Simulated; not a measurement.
Structure optimisation: silver, bcc

Theory: DFT, revPBE, plane waves (420 eV) with PAW, scalar-relativistic. (PAW data from PBE, frozen cores regenerated.)

k-point mesh 14×14×14, Fermi-Dirac smearing 0.1 eV, no spin polarisation. Cell and atoms relax.

Starting structure:

```yaml
crystal:
  lattice:
    - [-1.6216095446, 1.6216095446, 1.6216095446]
    - [1.6216095446, -1.6216095446, 1.6216095446]
    - [1.6216095446, 1.6216095446, -1.6216095446]
  atoms:
    - { symbol: Ag, position: [0.0, 0.0, 0.0] }
hamiltonian:
  xc: revpbe
  pseudopotentials:
    kind: paw
    paw:
      Ag: "pseudopotentials/Ag.paw"
basis:
  ecutwfc: 420
  fft_grid_basis: typed
kpoints:
  mp_grid: { grid: [14, 14, 14], shift: [0, 0, 0] }
magnetization:
  spin_polarized: false
scf:
  occupations: { method: fermi_dirac, width: 0.1 }
relax:
  max_steps: 60
  f_tol: 0.01
  cell: {}
```

**Question.** What cell does the relaxation end in?

**Answer.** Im-3m with a = 3.341 Å; 18.64 Å³ per atom against 17.06 at the start (9.3 %).

**Question.** How much energy does the relaxation gain?

**Answer.** 38.0 meV per atom.

Path of the relaxation (the plane waves are chosen anew near the end, which can shift the energy a little):

```tsv
step	E − E(final) (meV/atom)	V (Å³/atom)	P (GPa)	max force (eV/Å)
0	38.02	17.057	8.54	0.000
1	9.09	19.490	-2.96	0.000
2	0.90	18.801	-0.63	0.000
3	0.51	18.622	0.07	0.000
4	0.51	18.639	0.00	0.000
5	0.00	18.639	-0.03	0.000
```

Timing: the revPBE relaxation behind this took 3.5 s of wall time on 2 threads (processor not recorded). The program was a development build.
